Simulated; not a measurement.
## Deformation potentials of LiNbO3 (R3c) by GW

Does the cheap functional get the change of gap under strain right for LiNbO3 (R3c)?

Method: a semilocal functional, HSE06 and G0W0, plane waves, PAW.

### 1. Starting point

The structure is trigonal, space group R3c (No. 161). Conventional cell: a = 5.152 Å, b = 5.152 Å, c = 13.869 Å, α = 90.00°, β = 90.00°, γ = 120.00°. Li has 6 O at 2.05 to 2.25 Å nearest. Nearest to Nb lie 6 O at 1.88 to 2.14 Å. Nearest to O lie 2 Nb at 1.88 to 2.14 Å and 2 Li at 2.05 to 2.25 Å. Farther neighbours and most contacts between anions are not listed.

The cell is from the Crystallography Open Database; the positions were relaxed with PBE.

### 2. Unstrained: PBE

This step: DFT, PBE, plane waves, PAW; PAW set soft_1.

input.yaml

```yaml
crystal:
  lattice:
    - [2.5758, 1.4871388234, 4.623]
    - [-2.5758, 1.4871388234, 4.623]
    - [0.0, -2.9742776468, 4.623]
  atoms:
    - { symbol: Li, position: [0.2815218495, 0.2815218495, 0.2815218495] }
    - { symbol: Li, position: [0.7815218495, 0.7815218495, 0.7815218495] }
    - { symbol: Nb, position: [0.0002564619, 0.0002564619, 0.0002564619] }
    - { symbol: Nb, position: [0.5002564619, 0.5002564619, 0.5002564619] }
    - { symbol: O, position: [0.1070685717, 0.3630963707, 0.7198717462] }
    - { symbol: O, position: [0.7198717462, 0.1070685717, 0.3630963707] }
    - { symbol: O, position: [0.3630963707, 0.7198717462, 0.1070685717] }
    - { symbol: O, position: [0.2198717462, 0.8630963707, 0.6070685717] }
    - { symbol: O, position: [0.8630963707, 0.6070685717, 0.2198717462] }
    - { symbol: O, position: [0.6070685717, 0.2198717462, 0.8630963707] }
kpoints:
  mp_grid: { grid: [6, 6, 6] }
  band_path:
    path:
      - [0.0, 0.0, 0.0]
      - [-0.5, -0.5, -0.5]
      - [-0.5, -0.23565315, -0.76434685]
      - [-0.23565315, 0.23565315, -0.5]
      - [0.0, 0.0, -0.5]
      - [0.0, 0.36782657, -0.36782657]
      - [-0.36782657, 0.0, -0.63217343]
      - [-0.5, 0.0, -0.5]
      - [-0.15, -0.15, -0.15]
      - [-0.381043913, 0.0, -0.618956087]
    npoints: 1
hamiltonian:
  xc: pbe
  pseudopotentials: { kind: paw, paw: { folder: soft_1 } }
scf:
  occupations: { method: fermi_dirac, width: 0.02 }
  n_extra_bands: 7
output:
  eigenvalues: true
```

Run with:

```sh
dft run input.yaml --threads 4 --pin off --max-ram 138240MiB --backend cuda --events-out ev --progress --plain --runs-dir out --devices 1 --max-vram 26GiB
```

Numbers of over 12 decimals in the logs are rounded to 6 here.

What it wrote:

```text
scf.n_extra_bands = 7 over 34 filled bands (N_el = 68.0): the run solves 41 bands
GPUs: using 1 of 1 available (devices: 1).
Engine: dft, x86_64-unknown-linux-gnu
Pseudopotentials: kind: paw
Pseudopotential: Li, paw, valence charge 3, recommended cutoff 420 eV (normal), soft_1/Li.paw
Pseudopotential: Nb, paw, valence charge 13, recommended cutoff 420 eV (normal), soft_1/Nb.paw
Pseudopotential: O, paw, valence charge 6, recommended cutoff 420 eV (normal), soft_1/O.paw
Functional definition: PBE
  parameter kappa = 0.804
  parameter beta = 0.066725
  exchange = pbe_x(kappa = kappa, mu = beta*pi^2/3)
  correlation = pbe_c(beta = beta)
device memory: the entry about to start is reckoned to put 2.3 GiB on a device that reports 66.2 GiB free (of which the cap on the GPU budget leaves the run 26.0 GiB)
GPU FFT provider: cuFFT
GPU libraries: cuBLAS 13.8.2, cuFFT 12.4.0, cuSOLVER 12.3.4
Crystal: 10 atoms, lattice volume = 106.252 Å³
Basis set: ecut = 420 eV, 2091 PW (Γ)
Bands: 41, of which v1, the nominal top of the filled ones, is band 34 counted from 1 (33 counted from 0)
Symmetry: 6 space group operations
Space group: R3c (ITA 161), of the structure as read, at distance tolerance 4.7e-5 Å
k-points: 32 of 216 (time reversal used)
Non-local potential: Li, projectors of the file, l = 0: 3, l = 1: 2, l = 2: 1
Non-local potential: Nb, projectors of the file, l = 0: 3, l = 1: 2, l = 2: 2, l = 3: 1
Non-local potential: O, projectors of the file, l = 0: 2, l = 1: 2, l = 2: 1
PAW form: soft (Blöchl's): semilocal exchange-correlation on the pseudo side does not see the compensation charge
PAW one-centre angular grid: Li, 110 points (default); XC on 96 Gauss nodes
PAW one-centre angular grid: Nb, 590 points (default); XC on 64 Gauss nodes
PAW one-centre angular grid: O, 110 points (default); XC on 64 Gauss nodes
Initial density: superposition of atomic densities (chi_scale 0.1, normalization cell, long waves kept (reshape's long-wave potential 0.00 eV rms))
Initial wavefunctions: pseudopotential atomic-orbital guess
GPU buffer pool allocated for 64000 grid points (all kernels)
GPU transforms: local potential and band sums: pruned to the plane-wave sphere, on 40×40×40
Functional: x = pbe(κ = 0.804, μ = 0.219515), c = pbe(β = 0.066725)
SCF iter   1: F=—  HF=-12931.297105 eV  |F-HF|=—  |Δ(HF+E_count)|=         —  Δρ=9.48e-2  dr2=1.01e1  ethr=3.10e-3  ⟨swp⟩=6.0  Hψ=4792  notcnv=0
preconditioner: auto → Resta (q_TF=auto, 2.533 Å⁻¹)  ε∞=5.6  [insulator: Δε(μ)=4.981 eV  Ē_g=11.596 eV  σ=0.020 eV  W_gap=1.00  n_scr=26 (ndim 8)  ℏωp=25.0 eV  f_vac=0.000  D(μ)=0.00/eV (n_scr^D=0)  ε∞_Penn≈5.6]
SCF iter   2: F=—  HF=-12929.589247 eV  |F-HF|=—  |Δ(HF+E_count)|=    1.71e0  Δρ=4.60e-2  dr2=9.44e-1  ethr=3.10e-3  ⟨swp⟩=3.0  Hψ=2660  notcnv=0  defer=32
SCF iter   3: F=—  HF=-12929.515063 eV  |F-HF|=—  |Δ(HF+E_count)|=   7.42e-2  Δρ=2.22e-2  dr2=2.91e-1  ethr=1.39e-3  ⟨swp⟩=2.0  Hψ=2048  notcnv=0  defer=32
SCF iter   4: F=—  HF=-12929.536081 eV  |F-HF|=—  |Δ(HF+E_count)|=   2.10e-2  Δρ=7.68e-3  dr2=3.64e-2  ethr=4.28e-4  ⟨swp⟩=2.0  Hψ=1488  notcnv=0  defer=32
SCF iter   5: F=—  HF=-12929.543505 eV  |F-HF|=—  |Δ(HF+E_count)|=   7.42e-3  Δρ=1.36e-3  dr2=1.67e-3  ethr=5.35e-5  ⟨swp⟩=2.0  Hψ=2025  notcnv=0  defer=32
SCF iter   6: F=—  HF=-12929.543794 eV  |F-HF|=—  |Δ(HF+E_count)|=   2.89e-4  Δρ=1.97e-4  dr2=5.72e-5  ethr=2.46e-6  ⟨swp⟩=2.6  Hψ=2335  notcnv=0  defer=32
SCF iter   7: F=—  HF=-12929.543902 eV  |F-HF|=—  |Δ(HF+E_count)|=   1.08e-4  Δρ=5.18e-5  dr2=3.88e-6  ethr=8.40e-8  ⟨swp⟩=2.0  Hψ=2038  notcnv=0  defer=32
SCF iter   8: F=—  HF=-12929.543905 eV  |F-HF|=—  |Δ(HF+E_count)|=   2.72e-6  Δρ=9.53e-6  dr2=1.27e-7  ethr=5.71e-9  ⟨swp⟩=2.2  Hψ=2053  notcnv=0  defer=32
SCF iter   9: F=-12929.543905 eV  HF=-12929.543905 eV  |F-HF|=1.96e-9  |Δ(HF+E_count)|=   1.52e-7  Δρ=2.45e-6  dr2=6.50e-9  ethr=1.47e-10  ⟨swp⟩=8.3  Hψ=3661  notcnv=0
SCF 1 converged in 9 iterations: F = -12929.543905 eV  dr2 = 6.50e-9
[...]
device memory: the entry about to start is reckoned to put 3.0 GiB on a device that reports 66.1 GiB free (of which the cap on the GPU budget leaves the run 26.0 GiB)
NSCF: frozen V_eff on 10 k-points
SCF converged after 9 iterations
Free energy (F): -12929.543905 eV
Harris-Foulkes:  -12929.543905 eV  (|F-HF|=1.96e-9)
Internal energy: -12929.543905 eV  (E = F + TS)
E sigma→0 (E₀):  -12929.543905 eV
Fermi energy:    9.000758 eV
--- Per-component energies (eV) ---
  E_band       = -524.487418
  E_kinetic    = 1792.712219
  E_local      = -4168.850582  (includes V_loc(G=0)·N_el)
  E_nonlocal   = 453.109077
  E_hartree    = 1450.001584
  E_xc         = -781.671915
  E_vxc        = -975.718062  (∫ρ·V_xc dr)
  E_paw        = -7184.988474  (= ΣΔE_a)
  E_vpaw       = -525.748037  (= ΣTr[D̂ρ^β])
  E_aug_tail   = 0.005284  (compensation charges beyond the density's cutoff)
  E_ewald      = -4489.861099
  E_smearing   = -0.000000  (= −TS)
  E_closure    = -0.000000  (closes the sum)
  Σ components = -12929.543905   (vs F -12929.543905, Δ=0.00e0)
--- Band table (eV; the first three rows and the last of 32) ---
  k-point 0: bands = [... 30 lower, 6.5975, 6.6920, 7.2051, 7.2051, 10.8348, 10.8348, 11.2651, 12.3177, ... 3 higher]
  k-point 1: bands = [... 30 lower, 6.7282, 6.8013, 7.0708, 7.1252, 10.8660, 10.8845, 11.2734, 12.2303, ... 3 higher]
  k-point 2: bands = [... 30 lower, 6.7568, 6.8643, 7.0064, 7.1363, 10.8812, 11.1096, 11.6086, 11.8856, ... 3 higher]
  k-point 31: bands = [... 30 lower, 6.9130, 6.9130, 6.9130, 6.9130, 11.8240, 11.8240, 12.0350, 12.0350, ... 3 higher]
```

Run time: 11 s. Hardware: 1 × NVIDIA H100 80GB HBM3 (shared by 3 runs) with 4 threads of AMD EPYC 7R13 (Zen 3), shared host; peak memory 0.91 GiB; 4.5 s of CPU time.

This step gave:

| Item | Value |
| --- | --- |
| gap | 3.555 eV |
| valence top at | k = (-0.150, -0.150, -0.150) |
| conduction bottom at | k = (-0.381, 0.000, -0.619) |
| least direct gap | 3.630 eV |

The gap is indirect, with the least direct gap 0.07 eV higher.

### 3. Unstrained: G0W0

Now the one-shot GW correction: screening in the RPA, then the self-energy of the levels asked for. This step takes PAW set soft_1 files.

This step: G0W0 on PBE, plane waves, PAW; PAW set soft_1.

input.yaml, the sections that differ from step 2:

```yaml
kpoints:
  mp_grid: { grid: [4, 4, 4] }
scf:
  occupations: { method: fixed }
gw:
  n_empty_bands: 399
  ecut_chi: 140
  qp_bands: [v3, c3]
  qp_kpoints: band_edges
  screening: { model: contour_deformation }
# crystal, hamiltonian: as in step 2
# output: removed
```

What it wrote:

```text
GPUs: using 1 of 1 available (devices: 1).
[...]
GPU FFT provider: cuFFT
GPU libraries: cuBLAS 13.8.2, cuFFT 12.4.0, cuSOLVER 12.3.4
Crystal: 10 atoms, lattice volume = 106.252 Å³
Basis set: ecut = 420 eV, 2091 PW (Γ)
Bands: 44, of which v1, the nominal top of the filled ones, is band 34 counted from 1 (33 counted from 0)
Symmetry: 6 space group operations
[...]
k-points: 13 of 64 (time reversal used)
[...]
GPU buffer pool allocated for 64000 grid points (all kernels)
[...]
SCF iter   1: F=—  HF=-12931.302790 eV  |F-HF|=—  |Δ(HF+E_count)|=         —  Δρ=9.48e-2  dr2=1.00e1  ethr=3.10e-3  ⟨swp⟩=4.0  Hψ=2022  notcnv=0  defer=61
[...]
SCF iter   9: F=-12929.543359 eV  HF=-12929.543359 eV  |F-HF|=2.78e-9  |Δ(HF+E_count)|=   1.73e-7  Δρ=2.03e-6  dr2=4.21e-9  ethr=1.47e-10  ⟨swp⟩=9.2  Hψ=1874  notcnv=0
SCF 1 converged in 9 iterations: F = -12929.543359 eV  dr2 = 4.21e-9
[...]
NSCF: frozen V_eff on 13 k-points
[...]
G₀W₀ screening: q 1/13
[... further progress lines ...]
[...]
SCF converged after 9 iterations
Free energy (F): -12929.543359 eV
[...]
Internal energy: -12929.543359 eV  (E = F + TS)
E sigma→0 (E₀):  -12929.543359 eV
Fermi energy:    7.205209 eV
[...]
--- Band table (eV; the first three rows and the last of 13) ---
  k-point 0: bands = [... 30 lower, 6.5975, 6.6921, 7.2052, 7.2052, 10.8347, 10.8347, 11.2651, 12.3177, ... 6 higher]
  k-point 1: bands = [... 30 lower, 6.7714, 6.8094, 7.0045, 7.1336, 10.8554, 10.9793, 11.4138, 12.0606, ... 6 higher]
  k-point 2: bands = [... 30 lower, 6.9303, 6.9303, 7.0245, 7.0245, 11.0861, 11.0861, 11.9116, 11.9116, ... 6 higher]
  k-point 12: bands = [... 30 lower, 6.9131, 6.9131, 6.9131, 6.9131, 11.8239, 11.8239, 12.0350, 12.0350, ... 6 higher]
--- G₀W₀: contour deformation, 6 samples at zero and on the imaginary axis and 1 off it, 64 q-points, 399 empty bands' worth ---
  eigenvalues of the whole cell's RPA ε∞ on this k-mesh (on a slab, of 1 + 4πα/V) = 4.9555, 5.1903, 5.1903; static W/v taken at q = 0 is 0.195504
  bands read: the sum over 433 bands ends inside a degenerate multiplet in 3 slots, whose members it reads at an even weight; the widest, k=12: bands 431 to 434 (counted from 1) at 3/4 each
  gw.qp_kpoints: band_edges: 13 of 13 stored k-points solved, in 1 pass; an edge of the gap read off the rows below is read off those points alone
    ik  band        ε_KS         Σx   Σc(E_QP)       V_xc       Z   E_QP_lin       E_QP  E_QP is
     0    32      6.6921   -25.9720     4.7902   -20.5733  0.7308     6.0767     6.0837  root
     0    33      7.2052   -25.7573     4.5737   -20.6619  0.7306     6.6787     6.6834  root
     0    34      7.2052   -25.7573     4.5737   -20.6619  0.7306     6.6787     6.6834  root
     0    35     10.8347   -13.7906    -4.9235   -19.7123  0.7730    11.8467    11.8329  root
     0    36     10.8347   -13.7906    -4.9235   -19.7123  0.7730    11.8467    11.8329  root
     0    37     11.2651   -13.9960    -4.8930   -19.8782  0.7656    12.2692    12.2542  root
     1    32      6.8094   -25.6001     4.5425   -20.5002  0.7303     6.2463     6.2520  root
     1    33      7.0045   -25.4365     4.5921   -20.2920  0.7281     6.4464     6.4520  root
[...]
12    34      6.9131   -25.5385     4.6118   -20.3704  0.7281     6.3510     6.3568  root
    12    35     11.8239   -13.8515    -5.3159   -20.1887  0.7573    12.8637    12.8450  root
    12    36     11.8239   -13.8515    -5.3159   -20.1887  0.7573    12.8637    12.8450  root
    12    37     12.0350   -14.7409    -5.2621   -21.1012  0.7510    13.1561    13.1332  root
```

The job ended after 30 s (1 × NVIDIA H100 80GB HBM3 (shared by 3 runs) with 4 threads; peak memory 1.7 GiB).

This step gave:

```yaml
bands_summed: 433
rpa_eps_infinity_on_this_mesh_eigenvalues: 4.956, 5.190, 5.190
plane_waves_in_the_screening_matrix: 399
q_points_in_the_mesh: 64
g0w0_gap_on_the_mesh: 5.107 eV
k_of_the_valence_top: 0, 0, 0
k_of_the_conduction_bottom: 0, 0.25, -0.5
starting_gap_on_the_mesh: 3.592 eV
z_at_the_valence_top: 0.7306
z_at_the_conduction_bottom: 0.7744
least_direct_g0w0_gap_on_the_computed_points: 5.149 eV
```

The gap on the mesh goes from 3.59 eV to 5.11 eV, a correction of +1.51 eV. Between the two edge states, bare exchange in place of the xc potential would open the gap by 11.04 eV, and correlation takes back 9.53 eV. The start differs from the 3.56 eV found before because this mesh misses an edge.

### 4. Unstrained: HSE06

The screened hybrid is the usual rung above semilocal functionals: a quarter of exact exchange, cut off beyond a few ångström.

This step: DFT, HSE06, plane waves, PAW; PAW set soft_1.

input.yaml: that of step 3 with these lines changed.

```diff
@@ -18,4 +18,17 @@
   mp_grid: { grid: [4, 4, 4] }
+  band_path:
+    path:
+      - [0.0, 0.0, 0.0]
+      - [-0.5, -0.5, -0.5]
+      - [-0.5, -0.23565315, -0.76434685]
+      - [-0.23565315, 0.23565315, -0.5]
+      - [0.0, 0.0, -0.5]
+      - [0.0, 0.36782657, -0.36782657]
+      - [-0.36782657, 0.0, -0.63217343]
+      - [-0.5, 0.0, -0.5]
+      - [-0.15, -0.15, -0.15]
+      - [-0.381043913, 0.0, -0.618956087]
+    npoints: 1
 hamiltonian:
-  xc: pbe
+  xc: hse06
   pseudopotentials: { kind: paw, paw: { folder: soft_1 } }
@@ -23,7 +36,8 @@
   occupations: { method: fixed }
-gw:
-  n_empty_bands: 399
-  ecut_chi: 140
-  qp_bands: [v3, c3]
-  qp_kpoints: band_edges
-  screening: { model: contour_deformation }
+  n_extra_bands: 7
+output:
+  eigenvalues: true
+  write_density: true
+  write_potential: true
+  elf: true
+  volumetric_format: npy
```

What it wrote:

```text
[...]
GPUs: using 1 of 1 available (devices: 1).
[...]
davidson cushion auto → on  (no smearing: the cushion is to keep the highest requested band from converging to the state above it; pin scf.eigensolver.cushion to override)
[...]
GPU FFT provider: cuFFT
GPU libraries: cuBLAS 13.8.2, cuFFT 12.4.0, cuSOLVER 12.3.4
Crystal: 10 atoms, lattice volume = 106.252 Å³
Basis set: ecut = 420 eV, 2091 PW (Γ)
Bands: 41, of which v1, the nominal top of the filled ones, is band 34 counted from 1 (33 counted from 0)
Symmetry: 6 space group operations
[...]
k-points: 13 of 64 (time reversal used)
[...]
GPU buffer pool allocated for 64000 grid points (all kernels)
[...]
SCF iter   1: F=—  HF=-12931.200864 eV  |F-HF|=—  |Δ(HF+E_count)|=         —  Δρ=9.48e-2  dr2=1.02e1  ethr=1.00e-1  ⟨swp⟩=3.8  Hψ=1638  notcnv=0
[...]
SCF iter   6: F=-12929.555094 eV  HF=-12929.555464 eV  |F-HF|=3.70e-4  |Δ(HF+E_count)|=   6.97e-4  Δρ=5.51e-4  dr2=4.69e-4  ethr=9.31e-6  ⟨swp⟩=3.0  Hψ=1309  notcnv=0
SCF 1 stopped early in 6 iterations: F = -12929.555094 eV  dr2 = 4.69e-4
[...]
GPU FFT provider: cuFFT
GPU libraries: cuBLAS 13.8.2, cuFFT 12.4.0, cuSOLVER 12.3.4
[...]
GPU buffer pool allocated for 64000 grid points (all kernels)
[...]
Exchange kernel: α = 0.2500, screened, ω = 0.2079 Å⁻¹, Wigner–Seitz truncation, v(0) = 1045.3872 eV·Å³, q-mesh 4×4×4, nearest image of the exchange supercell L = 20.61 Å, pair-density grid 24×24×24, without the augmentation charges, whose exchange is taken in its separable form by FFT convolution over the k-point mesh (sized by the pseudopotential files, 30×32×32 at the most), smooth part of the exact exchange by density-matrix convolution in up to 2.83 GiB of GPU memory as planned if the GPU has room (build and FFT work areas not counted)
Frozen-core exchange: fock
SCF iter   1: F=—  HF=-12932.796632 eV  |F-HF|=—  |Δ(HF+E_count)|=         —  Δρ=1.87e-2  dr2=6.63e-1  ethr=6.90e-6  ⟨swp⟩=6.1  Hψ=2543  notcnv=0
[...]
SCF iter   6: F=-12932.646363 eV  HF=-12932.646388 eV  |F-HF|=2.46e-5  |Δ(HF+E_count)|=   9.83e-5  Δρ=1.36e-4  dr2=2.85e-5  ethr=7.86e-8  ⟨swp⟩=4.0  Hψ=1716  notcnv=0
SCF 2 stopped early in 6 iterations: F = -12932.646363 eV  dr2 = 2.85e-5
[...]
hybrid outer 1: dexx = +4.047e-2 eV, tail = 1.14e-4 eV
GPU FFT provider: cuFFT
GPU libraries: cuBLAS 13.8.2, cuFFT 12.4.0, cuSOLVER 12.3.4
GPU buffer pool allocated for 64000 grid points (all kernels)
[...]
Frozen-core exchange: fock
SCF iter   1: F=—  HF=-12932.645941 eV  |F-HF|=—  |Δ(HF+E_count)|=         —  Δρ=9.56e-5  dr2=7.74e-6  ethr=8.39e-7  ⟨swp⟩=2.2  Hψ=1187  notcnv=0
[...]
SCF iter   4: F=-12932.645942 eV  HF=-12932.645942 eV  |F-HF|=3.69e-8  |Δ(HF+E_count)|=   5.23e-7  Δρ=5.04e-6  dr2=5.10e-8  ethr=7.89e-10  ⟨swp⟩=3.2  Hψ=1506  notcnv=0
SCF 3 converged in 4 iterations: F = -12932.645942 eV  dr2 = 5.10e-8
hybrid outer 2: dexx = +1.827e-6 eV, tail = 1.19e-7 eV, Δε = 5.12e-3 eV (about 2.00e-4 eV left of the loop's levels)
[...]
hybrid SCF converged: 2 outer / 10 inner (+6 warm-up), last move |dexx| = 1.83e-6 eV, tail = 1.19e-7 eV
Stability not checked: this state was not tested for a lower state beside it, because the functional holds exact exchange (a hybrid, or Hartree-Fock), whose exchange loop this test does not read (fock_operator; see scf.lower_state_search)
Free energy (F): -12932.645942 eV
Frozen-core exchange: fock
[...]
Internal energy: -12932.645942 eV  (E = F + TS)
E sigma→0 (E₀):  -12932.645942 eV
Fermi energy:    6.104369 eV
[...]
--- Band table (eV; the first three rows and the last of 13) ---
  k-point 0: bands = [... 30 lower, 5.4424, 5.5275, 6.1044, 6.1044, 11.1772, 11.1772, 11.6393, 12.7957, ... 3 higher]
  k-point 1: bands = [... 30 lower, 5.6245, 5.6708, 5.8885, 6.0193, 11.1999, 11.3351, 11.8086, 12.5303, ... 3 higher]
  k-point 2: bands = [... 30 lower, 5.7980, 5.7980, 5.8931, 5.8931, 11.4538, 11.4538, 12.3564, 12.3564, ... 3 higher]
  k-point 12: bands = [... 30 lower, 5.7786, 5.7786, 5.7786, 5.7786, 12.2777, 12.2777, 12.4970, 12.4970, ... 3 higher]
```

It took 36 s on 1 × NVIDIA H100 80GB HBM3 (shared by 3 runs) with 4 threads; peak memory 1.5 GiB; 50 s of CPU time.

This step gave:

| Quantity | Value |
| --- | --- |
| gap | 4.996 eV |
| valence top at | k = (-0.150, -0.150, -0.150) |
| conduction bottom at | k = (-0.381, 0.000, -0.619) |
| least direct gap | 5.073 eV |
| exact-exchange fraction | 0.25 |

The gap stands +1.44 eV against PBE.

(Part 1 of 3 ends here.)

[Paths, hosts, dates, memory and timing lines, banners, echoed tables and standing remarks are left out of the program output.]

[Logs are printed without paths, hosts, clocks, repeated set-up lines and the standing remarks that a program may print on its own settings, such as how far it seeks lower states.]

[Runs of the session that timed out or met a known fault of the program may be left out.]

[Cells called generated may have been cut or substituted from an entry of the Crystallography Open Database or the Materials Project.]

[Hosts, paths, dates, database ids (printed as entryN), source tags and the programs' standing remarks are cut or masked in the printed files.]
